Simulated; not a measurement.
VS: frozen-core PAW against all-electron methods

```
CELL_PARAMETERS angstrom
0.00000 2.68120 2.68120
2.68120 0.00000 2.68120
2.68120 2.68120 0.00000
ATOMIC_POSITIONS crystal
V 0.00000 0.00000 0.00000
S 0.25000 0.25000 0.25000
```

Atom numbers follow the list: V1, S2.

The cell was built from the zincblende type and relaxed in the same program, and has space group F-43m; it needn't be a known or the stable phase.

Other magnetic orders may lie lower; this is the state that the run reached.

All numbers are computed: DFT, PBE, PAW with the program's default frozen-core files, scalar-relativistic; DFT, PBE, all-electron PAW with datasets made for the crystal, scalar-relativistic; DFT, PBE, all-electron LAPW, scalar-relativistic.

For PAW: a Γ-centred 14×14×14 k mesh, Fermi–Dirac smearing of 0.05 eV, cutoff 420 eV, spin-polarised from start moments V1 1.5 μB. The crystal-made all-electron datasets (AE datasets) take a cutoff of 280 eV at this cell. LAPW targets a basis error of 1 meV/atom. The runs share mesh, smearing and spin set-up. Plane-wave (PAW) pressures include the program's estimate of the Pulay term.

Stress and pressure are positive in compression.

Levels count from the Fermi level.

```tsv
quantity	PAW	AE datasets	LAPW
pressure (GPa)	0.00	0.03	0.04
moment of the cell (μB)	2.247	2.243	2.243
highest filled spin-up level at Γ (eV)	-0.977	-0.986	-0.986
lowest empty spin-up level at Γ (eV)	1.709	1.709	1.709
highest filled spin-up level at W (eV)	-0.402	-0.412	-0.412
lowest empty spin-up level at W (eV)	0.592	0.604	0.604
```

PAW's pressure differs from the LAPW value by -0.03 GPa. Datasets made for the crystal and LAPW share parts of one code, so their agreement isn't an independent check.

Cost: 3 timed runs behind this (inputs of 2 atoms) took 34 to 68 s of wall time each, on one thread (processor not recorded). The program was a development build.
